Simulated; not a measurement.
## Harmonic thermodynamics of CaF₂

Computed with DFT PBE, scalar-relativistic, plane waves, PAW. Cutoff 420 eV, 8×8×8 k-points (Γ-centred), fixed occupations. No spin polarisation. Phonons by linear response, acoustic sum rule imposed.

Equilibrium structure at this level:
```yaml
crystal:
  lattice:
    - [0.00000, 2.75547, 2.75547]
    - [2.75547, 0.00000, 2.75547]
    - [2.75547, 2.75547, 0.00000]
  atoms:
    - { symbol: Ca, position: [0.50000, 0.50000, 0.50000] }
    - { symbol: F, position: [0.25000, 0.25000, 0.25000] }
    - { symbol: F, position: [0.75000, 0.75000, 0.75000] }
```

The cell has the fluorite type, in a space group that the part of the Crystallography Open Database at hand lists for this formula; it was reached from a generator's guess. The q mesh is coarse, so values between its points are rough.

Force constants from linear response on a 2×2×2 q mesh, interpolated to a fine mesh.

Task: What is the zero-point energy per atom?

Result: 44.3 meV.

Task: How large are the vibrational entropy and heat capacity at 300 K?

Result: S = 2.96 k_B and C_V = 2.67 k_B per atom, 89 % of the Dulong–Petit value.

Task: Tabulate them against temperature.

Result:
```tsv
T (K)	F_vib (meV/atom)	S (k_B/atom)	C_V (k_B/atom)
100	42.7	0.65	1.31
200	31.4	1.94	2.33
300	10.1	2.96	2.67
400	-18.9	3.75	2.81
500	-54.1	4.38	2.87
600	-94.2	4.91	2.91
700	-138.5	5.36	2.93
800	-186.5	5.76	2.95
900	-237.6	6.10	2.96
1000	-291.5	6.42	2.97
```

The PBE phonon run behind this took 35 s on 3 threads of Intel Xeon at 2.7 GHz, with a peak memory of 0.65 GiB. Command: `dft run input.yaml --threads 3 --pin off --max-ram 7680MiB --backend cpu --events-out ev --progress --plain --runs-dir out`. The host was shared, so the time is rough. The program was a development build.
